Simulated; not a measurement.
**7 guesses for ZnSi3N and where they end**

Theory: DFT PBE, scalar-relativistic, plane waves, PAW. Settings: cutoff 420 eV, Γ-centred meshes spaced at most about 0.3 Å⁻¹, and about 0.25 Å⁻¹ or finer for metals (2π included), Gaussian smearing. No spin polarisation in the final relaxations.

Each guess was relaxed in cell and atoms at zero pressure, within the symmetry of its start. Temperature and zero-point effects are left out. Coordination counts Si or Zn atoms around N (for each partner element, those within 1.25 times its shortest distance or 1.15 times the sum of covalent radii, where it is the nearest in units of that sum or under 1.3; the shortest distance is added where it is long for a bond).

```
guess    made from  start group  V start (Å³/atom)               end group  V end (Å³/atom)  coordination at the end  gap on mesh (eV)  E over the lowest end (meV/atom)
    1  random cell         Pmmm               13.4                    Pmmm             18.4                      N 2                 0                               902
    2  random cell        P-6m2               17.2                   P-6m2             14.9           N 2 from 2.5 Å                 0                               751
    3   RbNO3 type          R32               17.8                     R32             16.5                      N 3                 0                                57
    4   LaWN3 type          R3m               11.8                     R3m             14.5                      N 4                 0                                 0
    5  random cell         Cmmm               14.7                    Cmmm             17.1                      N 2                 0                               442
    6  SrZrO3 type         P4mm               14.1                       ?                ?                        ?                 ?                                 ?
    7  Mn3PdN type        Pm-3m               13.5  Pm-3m (antiperovskite)             13.6                      N 6                 0                               507
```

Guess 6 as it starts:

```cif
data_structure
_symmetry_space_group_name_H-M 'P4mm'
_symmetry_Int_Tables_number 99
_cell_length_a 4.1018
_cell_length_b 4.1018
_cell_length_c 4.1982
_cell_angle_alpha 90.000
_cell_angle_beta 90.000
_cell_angle_gamma 90.000
_cell_volume 70.63
loop_
_atom_site_label
_atom_site_type_symbol
_atom_site_symmetry_multiplicity
_atom_site_Wyckoff_symbol
_atom_site_fract_x
_atom_site_fract_y
_atom_site_fract_z
_atom_site_occupancy
Zn1 Zn 1 a 0.00000 0.00000 0.00460 1
Si1 Si 1 a 0.00000 0.00000 0.47900 1
Si2 Si 2 c 0.50000 0.00000 0.95071 1
N1 N 1 b 0.50000 0.50000 0.55898 1
```

Q: Predict the end of this guess and its energy over the lowest end.

A: It ends in space group P4mm (No. 99), with a = 3.929 Å, c = 5.677 Å, 17.5 Å³/atom and no gap; its coordination is N 4. It lies 0.30 eV/atom over the lowest end, above guess 3 and below guess 5. Counting Si or Zn atoms around N, this end and the lowest (guess 4) both have N 4. This end holds Si–Si nets (shortest 2.43 Å); in the lowest (guess 4) the shortest Si–Si distance is 2.72 Å, near bonding range too.

```yaml
crystal:
  lattice:
    - [3.92854, 0.00000, 0.00000]
    - [0.00000, 3.92854, 0.00000]
    - [0.00000, 0.00000, 5.67702]
  atoms:
    - { symbol: Zn, position: [0.00000, 0.00000, 0.09769] }
    - { symbol: Si, position: [0.00000, 0.00000, 0.51921] }
    - { symbol: Si, position: [0.50000, 0.00000, 0.76987] }
    - { symbol: Si, position: [0.00000, 0.50000, 0.76987] }
    - { symbol: N, position: [0.50000, 0.50000, 0.78736] }
```

Energies over the elements count from the elements' standard structures at the same level (N₂ as a molecule), with no fitted energy shifts.

Q: Is the lowest end bound against the elements?

A: No: its formation energy is +0.20 eV/atom. It can't be a ground state, since the elements alone are lower.

Cells relaxed within their symmetry can be saddle points. A lower structure may well exist outside this small set. Some candidate types were left out of the draw beforehand, so a known form may be missing.

Nitrogen's coordination number alone does not set the energy order. The two lowest ends have N 4 and N 3, while the twofold and sixfold ends lie far higher, but the P4mm end also has N 4 and still sits 0.30 eV/atom up. Its coordinates show why this is plausible: nitrogen lies almost in the plane of a square of silicon atoms, with stretched Si–N contacts, whereas nitrogen bonded to silicon favours short, strongly polar bonds in a trigonal or tetrahedral arrangement. The Si–Si bonding probably recovers only part of that loss.

The positive formation energy of even the lowest end suggests that so few nitrogen atoms cannot repay the cost of breaking up N₂ and silicon's tetrahedral network. Zinc helps little, as it forms no stable silicides. Since Si₃N₄ is strongly bound, separation into this nitride, silicon and zinc should be more favourable still than separation into the elements.

The missing gaps are no surprise: the formula unit has an odd electron count, so a cell holding just one cannot be a spin-paired band insulator.

Timing: 7 of the runs behind this (PBE cell relaxation; inputs of 5 atoms) needed 24 s to 2.8 min of wall time each (median 2 min), on one thread of Intel Xeon at 2.7 GHz. Launch command: `dft run input.yaml --threads 1 --pin off --max-ram 2560MiB --backend cpu --events-out ev --progress --plain --runs-dir out`. The hosts were shared, and the program was a development build.
